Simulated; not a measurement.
Computed with an electronic-structure code, DFT PBE, scalar-relativistic, plane waves, PAW. Cutoff 420 eV, Γ-centred meshes of about 0.25 Å⁻¹ or finer for metals and 0.3 Å⁻¹ for insulators (2π included), Gaussian smearing. No spin polarisation.

All energies are static (0 K, no zero-point motion).

Compare these two cells of Si4C, each relaxed at this level.

1.

```
CELL_PARAMETERS angstrom
-1.76738 1.76738 12.76915
1.76738 -1.76738 12.76915
1.76738 1.76738 -12.76915
ATOMIC_POSITIONS crystal
Si 0.53917 0.03917 0.50000
Si 0.59683 0.59683 0.00000
Si 0.15317 0.65317 0.50000
Si 0.21083 0.21083 0.00000
Si 0.78917 0.78917 0.00000
Si 0.34683 0.84683 0.50000
Si 0.40317 0.40317 0.00000
Si 0.96083 0.46083 0.50000
C 0.75000 0.25000 0.50000
C 0.00000 0.00000 0.00000
```

2.

```
CELL_PARAMETERS angstrom
1.76963 1.02170 14.85994
-1.76963 1.02170 14.85994
0.00000 -2.04339 14.85994
ATOMIC_POSITIONS crystal
Si 0.21074 0.21074 0.21074
Si 0.15795 0.15795 0.15795
Si 0.98792 0.98792 0.98792
Si 0.59912 0.59912 0.59912
Si 0.39566 0.39566 0.39566
Si 0.34330 0.34330 0.34330
Si 0.80314 0.80314 0.80314
Si 0.75058 0.75058 0.75058
C 0.94497 0.94497 0.94497
C 0.55662 0.55662 0.55662
```

Problem. Which would you expect to be lower, and how large is the difference?

Solution. Cell 1 is lower, by 14 meV/atom. Cell 1 has Si and C ordered on diamond sites, space group I4_1/amd (No. 141), 16.0 Å³/atom and no gap on its mesh; cell 2 has Si and C ordered on diamond sites, space group R3m (No. 160), 16.1 Å³/atom and no gap. Counting Si atoms around C (those within 1.25 times the shortest such distance or 1.15 times the sum of covalent radii; a plus sign parts nearer from farther groups), cell 1 has C 4 and cell 2 has C 1+3. Cell 1 and cell 2 both hold Si–Si nets. Even the lower one lies +0.27 eV/atom against the reference forms of the elements (uncorrected), so neither is stable at this level. In cell 1, Si on its first site has 2 C at 2.03 Å and 2 Si at 2.30 Å; Si on its second site is surrounded by 4 Si at 2.28–2.30 Å; C has 4 Si at 2.03 Å. In cell 2, Si on its first site has 3 C at 2.12 Å and 1 Si at 2.35 Å; Si on its second site is surrounded by 4 Si at 2.26–2.35 Å; around C on its first site lie 1 Si at 1.91 Å and 3 Si at 2.12 Å; 7 more sites not described. Both come from trial cells of a structure search, whose lowest cell (I4_1/a, 15.9 Å³/atom) lies 172 meV/atom below the lower of the two.

The k mesh leaves some 4 meV/atom of noise in the energy of each metallic cell. The zero gap of I4_1/amd may come from the functional, which often closes small gaps, or the cell may be a true semimetal. Trial moments fell under 0.15 μB along the way in I4_1/amd and R3m; another start might hold them. Cells relaxed within their symmetry can be saddle points. Some structure types and database cells were kept out of the candidates from the start, so a known form may be missing.

Both cells stack carbon in whole layers within a silicon-rich diamond-type net, and the small preference for cell 1 probably reflects how each stacking carries the size mismatch. Carbon and silicon layers must share one in-plane lattice, which stretches the Si–C bonds and squeezes some of the Si–Si bonds. In cell 1 all four Si–C bonds are inclined alike to the layers and share the strain, at 2.03 Å each. In cell 2 the bond along the stacking axis relaxes to 1.91 Å, close to that in silicon carbide, while the three lying nearly in the layer are drawn out to 2.12 Å.

The positive energy against the elements suggests that this strain outweighs the gain from polar Si–C bonding. The much lower I4_1/a cell shows that neither layering is the best arrangement at this composition, perhaps because carbon is better dispersed there. Decomposition into silicon carbide and silicon, the natural competing route, isn't tested here.

Wall times with 10 atoms in the input, where recorded: PBE single point (4 runs), 34 to 50 s each; PBE cell relaxation (3 runs), 42 s to 6.8 min each. They ran on one thread of Intel Xeon at 2.7 GHz. Launch command: `dft run input.yaml --threads 1 --pin off --max-ram 2560MiB --backend cpu --events-out ev --progress --plain --runs-dir out`. Each time covers all that its run computed. The hosts were shared with other jobs. The program was a development build.
